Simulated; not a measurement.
## H started in the widest void in zincblende AlP, 65 atoms, charge 0

These are results of an electronic-structure code, DFT, PBEsol, PAW, plane waves, not measurements.

Command:

```sh
dft run in.yaml --threads 8 --pin off --max-ram 15200MiB --runs-dir r --events-out ev --progress --plain
```

The input less its lattice and atoms (starting moments on atoms near the defect: 1 μB in all):

```yaml
crystal:
  symmetry: { detect: false }
kpoints:
  mp_grid: { grid: [1, 1, 1], shift: [0.25, 0.25, 0.25] }
hamiltonian:
  xc: pbesol
magnetization:
  spin_polarized: true
scf:
  occupations: { method: fermi_dirac, width: 0.01 }
relax:
  f_tol: 0.03
  max_steps: 80
  escape_saddle: false
  adjacent_minimum: "off"
output:
  forces: true
  eigenvalues: true
  populations: true
```

Start:

```
Al P H
1.0
    10.94000    0.00000    0.00000
     0.00000   10.94000    0.00000
     0.00000    0.00000   10.94000
Al P H
32 32 1
Direct
  0.00371 0.99996 0.00107
  0.99985 0.99938 0.49940
  0.99977 0.50147 0.99701
  0.99896 0.50002 0.49586
  0.50316 0.00077 0.99868
  0.50345 0.00013 0.49806
  0.50136 0.50025 0.00266
  0.50262 0.49724 0.49974
  0.25052 0.24860 0.99729
  0.24865 0.25133 0.49945
  0.24955 0.74786 0.99930
  0.24984 0.75315 0.49947
  0.74778 0.25434 0.00147
  0.74967 0.25127 0.49867
  0.75111 0.75275 0.99830
  0.75247 0.74904 0.49846
  0.24897 0.00107 0.25229
  0.25187 0.00148 0.74674
  0.25106 0.50072 0.24884
  0.24618 0.50042 0.74949
  0.75247 0.00171 0.24741
  0.75064 0.00113 0.74999
  0.74988 0.49791 0.24845
  0.75437 0.50236 0.74593
  0.00038 0.24815 0.24988
  0.00033 0.25211 0.75283
  0.00267 0.75092 0.25248
  0.00152 0.74994 0.74800
  0.49987 0.24827 0.24857
  0.49880 0.25096 0.75329
  0.49857 0.74772 0.24980
  0.49834 0.74738 0.75052
  0.12521 0.12065 0.12604
  0.12812 0.12522 0.62508
  0.12687 0.62676 0.12396
  0.12737 0.62500 0.62436
  0.62472 0.12501 0.12496
  0.62233 0.13043 0.62665
  0.62541 0.62420 0.12567
  0.62201 0.62542 0.62688
  0.37596 0.37254 0.12572
  0.37682 0.37213 0.62605
  0.37653 0.87618 0.12651
  0.37509 0.87582 0.62443
  0.87605 0.37512 0.12712
  0.87560 0.37574 0.62657
  0.87736 0.87557 0.12650
  0.87435 0.87361 0.62562
  0.37627 0.12521 0.37355
  0.37678 0.12848 0.87602
  0.37724 0.62068 0.37657
  0.37323 0.62693 0.87658
  0.87674 0.12348 0.37722
  0.87517 0.12562 0.87662
  0.87333 0.62599 0.37528
  0.87428 0.62629 0.87642
  0.12521 0.37418 0.37442
  0.12588 0.37643 0.87299
  0.12637 0.87138 0.37499
  0.12648 0.87546 0.87229
  0.62211 0.37573 0.37097
  0.62732 0.37377 0.87438
  0.62508 0.87803 0.37639
  0.62687 0.87627 0.87379
  0.37550 0.37373 0.37486
```

Steps:

| step | energy less the first (eV) | largest force component (eV/Å) |
| --- | --- | --- |
| start | 0.000 | 0.754 |
| 1 | -0.406 | 0.246 |
| 2 | -0.455 | 0.027 |
| 3 | -0.455 | 0.027 |

A structure on the way, about -0.46 eV from the start:

```
Al P H
1.0
    10.94000    0.00000    0.00000
     0.00000   10.94000    0.00000
     0.00000    0.00000   10.94000
Al P H
32 32 1
Direct
  0.00057 0.00023 0.99978
  0.00084 0.00081 0.50018
  0.00098 0.50062 0.00043
  0.99973 0.50067 0.50005
  0.50128 0.00010 0.00037
  0.50141 0.99908 0.49994
  0.50124 0.50048 0.99917
  0.49808 0.49750 0.49699
  0.25027 0.24991 0.99896
  0.25290 0.25274 0.49780
  0.25019 0.74987 0.99996
  0.24992 0.75124 0.50027
  0.75004 0.24988 0.99978
  0.75119 0.24975 0.50040
  0.75062 0.75018 0.99941
  0.75018 0.74989 0.49995
  0.25009 0.99968 0.24916
  0.25009 0.00053 0.74917
  0.25289 0.49811 0.25202
  0.24973 0.50065 0.75040
  0.75048 0.00056 0.24901
  0.75061 0.00004 0.74982
  0.75132 0.50057 0.24926
  0.75033 0.50039 0.74910
  0.99973 0.24978 0.24948
  0.00085 0.24957 0.74979
  0.00105 0.74996 0.24949
  0.00046 0.75030 0.75010
  0.49803 0.25209 0.25224
  0.50070 0.24933 0.75080
  0.50070 0.75077 0.24942
  0.50064 0.74922 0.74941
  0.12551 0.12560 0.12478
  0.12672 0.12656 0.62386
  0.12684 0.62430 0.12604
  0.12537 0.62542 0.62484
  0.62454 0.12647 0.12601
  0.62577 0.12519 0.62484
  0.62575 0.62537 0.12486
  0.62441 0.62401 0.62340
  0.37574 0.37532 0.12302
  0.37566 0.37540 0.62730
  0.37564 0.87527 0.12456
  0.37581 0.87519 0.62529
  0.87565 0.37530 0.12443
  0.87592 0.37513 0.62527
  0.87580 0.87512 0.12463
  0.87569 0.87528 0.62476
  0.37550 0.12308 0.37525
  0.37555 0.12454 0.87526
  0.37540 0.62750 0.37502
  0.37555 0.62535 0.87502
  0.87558 0.12493 0.37495
  0.87551 0.12507 0.87490
  0.87568 0.62571 0.37484
  0.87568 0.62497 0.87492
  0.12368 0.37542 0.37482
  0.12516 0.37535 0.87498
  0.12509 0.87559 0.37491
  0.12564 0.87540 0.87482
  0.62787 0.37498 0.37475
  0.62612 0.37538 0.87464
  0.62623 0.87529 0.37446
  0.62559 0.87492 0.87464
  0.37428 0.37390 0.37673
```

End:

```xyz
65
Lattice="10.9400 0.0000 0.0000 0.0000 10.9400 0.0000 0.0000 0.0000 10.9400" Properties=species:S:1:pos:R:3 pbc="T T T"
Al    0.0062    0.0025   10.9376
Al    0.0092    0.0089    5.4720
Al    0.0107    5.4768    0.0047
Al   10.9370    5.4773    5.4706
Al    5.4840    0.0011    0.0040
Al    5.4854   10.9298    5.4693
Al    5.4836    5.4752   10.9309
Al    5.4490    5.4426    5.4371
Al    2.7380    2.7340   10.9286
Al    2.7667    2.7650    5.4459
Al    2.7371    8.2036   10.9396
Al    2.7341    8.2186    5.4729
Al    8.2054    2.7337   10.9376
Al    8.2180    2.7323    5.4744
Al    8.2118    8.2070   10.9335
Al    8.2070    8.2038    5.4695
Al    2.7360   10.9365    2.7258
Al    2.7360    0.0058    8.1959
Al    2.7666    5.4493    2.7571
Al    2.7321    5.4771    8.2094
Al    8.2103    0.0061    2.7242
Al    8.2117    0.0004    8.2030
Al    8.2194    5.4762    2.7269
Al    8.2086    5.4743    8.1951
Al   10.9370    2.7326    2.7293
Al    0.0093    2.7303    8.2027
Al    0.0115    8.2046    2.7294
Al    0.0050    8.2083    8.2061
Al    5.4484    2.7579    2.7595
Al    5.4777    2.7277    8.2137
Al    5.4777    8.2134    2.7287
Al    5.4769    8.1965    8.1985
P     1.3731    1.3741    1.3651
P     1.3863    1.3846    6.8250
P     1.3876    6.8298    1.3789
P     1.3715    6.8421    6.8358
P     6.8325    1.3836    1.3786
P     6.8459    1.3696    6.8357
P     6.8457    6.8416    1.3660
P     6.8311    6.8267    6.8200
P     4.1106    4.1060    1.3458
P     4.1097    4.1069    6.8627
P     4.1095    9.5754    1.3627
P     4.1114    9.5746    6.8407
P     9.5796    4.1058    1.3613
P     9.5826    4.1039    6.8405
P     9.5812    9.5738    1.3635
P     9.5801    9.5756    6.8349
P     4.1080    1.3465    4.1052
P     4.1085    1.3625    9.5753
P     4.1069    6.8648    4.1027
P     4.1085    6.8413    9.5727
P     9.5788    1.3667    4.1021
P     9.5781    1.3683    9.5714
P     9.5799    6.8453    4.1007
P     9.5799    6.8372    9.5716
P     1.3531    4.1071    4.1005
P     1.3692    4.1063    9.5723
P     1.3685    9.5789    4.1014
P     1.3745    9.5769    9.5705
P     6.8689    4.1023    4.0998
P     6.8498    4.1067    9.5686
P     6.8510    9.5757    4.0966
P     6.8440    9.5716    9.5686
H     4.0946    4.0905    4.1214
```

Self-consistency was reached.

Time: 77 s of wall time on 8 threads of a Platinum 8259CL processor, on a host shared with other runs; peak host memory 2.8 GiB.

(1) How much energy did the relaxation gain, and which atom moved most?

The moment started at 1 μB and ended at 1.0 μB; no other spin state is shown. The one k point has no symmetry partners, which can distort the end along one axis.

Results:

(1) 0.46 eV in 3 steps, from a start with small random displacements (neighbours that lie too close to an added atom are first pushed off); atom 51 (P) moved 0.08 Å, the median atom 0.03 Å (drift of the whole cell removed).
